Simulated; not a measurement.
Runs of the program on TiS. The structure is hexagonal, space group P-6m2 (No. 187). Conventional cell: a = 3.609 Å, b = 3.609 Å, c = 3.522 Å, α = 90.00°, β = 90.00°, γ = 120.00°. Ti (site symmetry -6m2) is surrounded by 6 S at 2.73 Å. S (site symmetry -6m2) is surrounded by 6 Ti at 2.73 Å. The cell comes from a database or a generator and needn't be the stable form of this composition.

| task | level | cell | points for each segment of the path | gap on the mesh (eV) | pressure (GPa) | relaxed volume (Å³/atom) |
| --- | --- | --- | --- | --- | --- | --- |
| band structure | RPBE | as given | 14 | none | (a) | - |
| relaxation of cell and atoms | PBEsol | relaxed | - | none | 0.0 | 14.31 |
| relaxation of cell and atoms | LDA | relaxed | - | none | 0.0 | 13.97 |
| band structure | PBEsol | as given | 14 | none | -25.0 | - |

Alike in all rows: potentials or basis built-in PAW; no spin polarisation; k mesh 9 × 9 × 8; cutoff (eV) 420; smearing fermi-dirac 0.05 eV.

Estimate the missing entries.

(a) -19.1.

Caveats: the PAW data sets come from PBE, with cores solved anew for the run's functional, which leaves a small shift of forces and pressure; so large a pressure means that the cell lies far from this level's equilibrium, or that cutoff or potentials fall short (some runs); the volume moved by over 15 % (some runs); the plane-wave basis is chosen anew once the cell has moved, so the energies of steps on either side of that aren't comparable (some runs).

A gap of «none» marks a metal or a gap under the smearing width.

Wall-clock times with 2 atoms in the input: RPBE band structure, 4.2 s; PBEsol band structure, 4.9 s; LDA cell relaxation, 21 s; PBEsol cell relaxation, 21 s. They ran on 2 threads of Intel Xeon at 2.7 GHz. Launch command: `dft run input.yaml --threads 2 --pin off --max-ram 5632MiB --backend cpu --events-out ev --progress --plain --runs-dir out`. Each time covers all that its run computed. The hosts were shared, so the times are rough. The program was a development build.
